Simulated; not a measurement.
Notes on Ta₃Sn

```
Sn Ta
1.0
     5.25869    0.00000    0.00000
     0.00000    5.25869    0.00000
     0.00000    0.00000    5.25869
Sn Ta
2 6
Direct
  0.00000 0.00000 0.00000
  0.50000 0.50000 0.50000
  0.25000 0.00000 0.50000
  0.50000 0.75000 0.00000
  0.75000 0.00000 0.50000
  0.50000 0.25000 0.00000
  0.00000 0.50000 0.75000
  0.00000 0.50000 0.25000
```

Single point with LDA, no spin polarisation. Cutoff 420 eV, PAW datasets, 7×7×7 Γ-centred k mesh, fermi-dirac filling (width 0.1 eV).

Task: Is it stable against the elements?

Result: -0.07 eV an atom against the elements' usual phases (free molecules for gases, crystals otherwise, with no correction for O₂ or N₂), so it is bound against them; other compounds may still compete. Relaxing would lower it.

Task: What happens at the Fermi level?

Result: It is a metal, with about 9.3 states/eV a cell as the mean within 0.25 eV of the Fermi level, mostly Ta d (86 %).

Task: Give the Bader charges.

Result: Bader charges in e: Ta +0.23, Sn -0.68. In the mean Ta gives up most and Sn takes most.

Task: What does the stress say?

Result: The pressure is -4.4 GPa (compression positive), so with the atoms held at these fractions the cell would first shrink.

Task: Describe some of the short contacts.

Result: Ta–Ta at 2.63 Å: least valence density 0.48 e/Å³ and ELF 0.37 there. Sn–Ta at 2.94 Å: least valence density 0.25 e/Å³ and ELF 0.24 there. These are pseudo-fields; inside the PAW spheres they differ from the all-electron ones.

Origin: a known structure type with other elements, at an estimated volume, so it need not be a known compound. Caveats: many states at the Fermi level without spin polarisation, so a magnetic state may lie lower.

The run behind this (8 atoms in its input) took 72 s of wall time on one thread of Intel Xeon Platinum 8488C (Sapphire Rapids). The command was `dft run input.yaml --threads 1 --pin off --max-ram 2560MiB --backend cpu --events-out ev --progress --plain --runs-dir out`. The host was shared with other jobs. The program was a development build.
